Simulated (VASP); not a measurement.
Input of a VASP 6.6.1 run:

File INCAR:

```
PREC = Accurate
ENCUT = 520
EDIFF = 1E-8
ISMEAR = -1
SIGMA = 0.05
LREAL = False
LASPH = True
NELM = 100
ALGO = Fast
ISIF = 2
LWAVE = False
LCHARG = False
GGA = PE
LEFG = True
NBANDS = 8
```

File KPOINTS:

```
Automatic mesh
0
Gamma
  14 14 14
```

POSCAR

```
H
1.0
    0.0000000000      1.5135306736      1.4908845657
    1.5135306736      0.0000000000      1.4908845657
    1.5135306736      1.5135306736      0.0000000000
H
2
Direct
    0.0000000000      0.0000000000      0.0000000000
    0.2500000000      0.2500000000      0.2500000000
```

Potentials or basis: VASP PAW PBE potentials, release 64 (H).

Launch:

```sh
$ cat potpaw_PBE.64/H/POTCAR > POTCAR
$ mpirun -np 1 vasp_std > vasp.out
```

Problem. Predict the pressure.

Solution. -0.4 GPa.

Problem. Predict the band gap on the k mesh.

Solution. None (metal or under the smearing width).

Stress tensor (GPa, compression positive):
```
-0.77  0.00  0.00
 0.00 -0.77  0.00
 0.00  0.00  0.19
```

Time and hardware: the VASP run behind this (2 atoms in its input) took 7.9 s on one MPI rank of Intel Xeon Platinum 8488C (Sapphire Rapids). The host was shared with other jobs.
